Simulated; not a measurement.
A single-point calculation of CaMgF₄ on the sites of the fluorite structure with a plane-wave code, at the level PBE0. Cell and atoms come from a relaxation with r2SCAN.

```yaml
crystal:
  lattice:
    - [3.6540441543, 0.0, 0.0]
    - [0.0, 3.6540441543, 0.0]
    - [0.0, 0.0, 5.2490177025]
  atoms:
    - { symbol: Mg, position: [0.0, 0.0, 0.0] }
    - { symbol: F, position: [0.0, 0.5, 0.7673777876] }
    - { symbol: F, position: [0.0, 0.5, 0.2326222124] }
    - { symbol: Ca, position: [0.5, 0.5, 0.5] }
    - { symbol: F, position: [0.5, 0.0, 0.2326222124] }
    - { symbol: F, position: [0.5, 0.0, 0.7673777876] }
kpoints:
  mp_grid: { grid: [4, 4, 4] }
  band_path:
    path:
      - [0.0, 0.0, 0.0]
      - [0.0, 0.5, 0.0]
      - [0.5, 0.5, 0.0]
      - [0.0, 0.0, 0.5]
      - [0.0, 0.5, 0.5]
      - [0.5, 0.5, 0.5]
    npoints: 1
hamiltonian:
  xc: pbe0
scf:
  occupations: { method: fixed }
  n_extra_bands: 5
output:
  forces: true
  stress: true
  eigenvalues: true
```

In the abridged output below, numbers in square brackets stand for lines, or ends of lines, that were taken out.
```
Pseudopotential: Mg, paw, valence charge 10, recommended cutoff 420 eV (normal)
Pseudopotential: F, paw, valence charge 7, recommended cutoff 420 eV (normal)
Pseudopotential: Ca, paw, valence charge 10, recommended cutoff 420 eV (normal)
Functional definition: PBE0
Crystal: 6 atoms, lattice volume = 70.085 Å³
Basis set: ecut = 420 eV, 1377 PW (Γ)
Bands: 29, of which v1, the nominal top of the filled ones, is band 24 counted from 1 (23 counted from 0)
[1]
[warm-up without exact exchange]
SCF 1 stopped early in 2 iterations: F = -6984.595510 eV  dr2 = 1.04e-4
[exact exchange on]
Exchange kernel: α = 0.2500, full range, Wigner–Seitz truncation, v(0) = 9188.1943 eV·Å³, q-mesh 4×4×4
SCF 2 stopped early in 6 iterations: F = -6986.073165 eV  dr2 = 1.31e-6
hybrid outer 1: dexx = +2.056e-2 eV, tail = 9.04e-5 eV
SCF 3 converged in 5 iterations: F = -6986.073701 eV  dr2 = 5.30e-10
hybrid outer 2: dexx = +1.343e-6 eV, tail = 4.76e-8 eV, Δε = 2.82e-3 eV, ΔF = 2.59e-3 eV/Å
NSCF: frozen V_eff on 6 k-points
hybrid SCF converged: 2 outer / 11 inner (+2 warm-up)
Free energy (F): -6986.073701 eV
[2]
--- Per-component energies (eV) ---
  E_band       = -705.952425
  E_kinetic    = 1196.490477
  E_local      = -4298.496065
  E_nonlocal   = 446.172612
  E_hartree    = 1540.775267
  E_xc         = -377.848338
  E_vxc        = -480.867285
  E_exx        = -207.909734
  E_paw        = -1861.314920
  E_vpaw       = -234.992689
  E_ewald      = -3423.657002
  E_core_change = -0.294277
--- Forces (eV/Å), atoms counted from 1 ---
  atom   1  Mg      0.00000      0.00000      0.00000
  atom   2  F       0.00000      0.00000    -0.00271
  atom   3  F       0.00000      0.00000      0.00271
  atom   4  Ca      0.00000      0.00000      0.00000
  atom   5  F       0.00000      0.00000      0.00271
  atom   6  F       0.00000      0.00000    -0.00271
--- Stress (GPa, compression-positive) ---
        1.009906       0.000000       0.000000
        0.000000       1.009906       0.000000
        0.000000       0.000000       0.975958
  P = ⅓ Tr σ = 0.9986 GPa (9.986 kbar)
--- Band table (eV; the first three rows and the last of 18) ---
[3]
```

The rows of the band table are 0: (0, 0, 0) = Γ, 1: (0, 0, 1/4), 2: (0, 0, -1/2) = Z, 17: (-1/2, -1/2, -1/2) = A.

**Question.** What stood in the gaps? They hold the Fermi energy and the band table, the symmetry found.

**Answer.**
```
[1]
Symmetry: 16 space group operations
Space group: P4/mmm (ITA 123)
[2]
Fermi energy:    1.779841 eV
[3]
  k-point 0: bands = […, 1.2774, 1.3054, 1.3054, 1.3906, 1.3906, 1.7115, 11.1145, 13.5161, 15.1243, 15.4503, …]
  k-point 1: bands = […, 0.7353, 1.2343, 1.2343, 1.3030, 1.4639, 1.4639, 11.6814, 13.6012, 15.1396, 15.5823, …]
  k-point 2: bands = […, 0.1504, 0.5675, 1.1888, 1.1888, 1.5109, 1.5109, 12.7288, 13.1878, 14.7959, 15.1550, …]
  k-point 17: bands = […, 0.8078, 0.8078, 1.4816, 1.5438, 1.6080, 1.6764, 12.9977, 15.4959, 15.4959, 15.6047, …]
```
The trailing digits, and the zero of the energies, depend on the potentials and thresholds.

With PBE0 the valence top lies at M and the conduction bottom at Γ, 9.33 eV higher; the smallest vertical gap, at Γ, is 9.40 eV. The gap is the least over the mesh and the extra points. The mean pressure is +1.0 GPa (compression positive), so PBE0 would enlarge the cell's volume. (The program warns that its thresholds are loose for a hybrid's stress.)

It took 14 s on 1 × NVIDIA H100 80GB HBM3 with 2 threads of AMD EPYC 7R13 Processor (Zen 3), on a shared host, load about 10.0 per core; peak host memory 2 GiB.

Note: simulated data, non-magnetic, for a generated structure that need not be the stable one.

The meshes of the hybrids are coarse, so their gaps aren't converged to the digits shown.
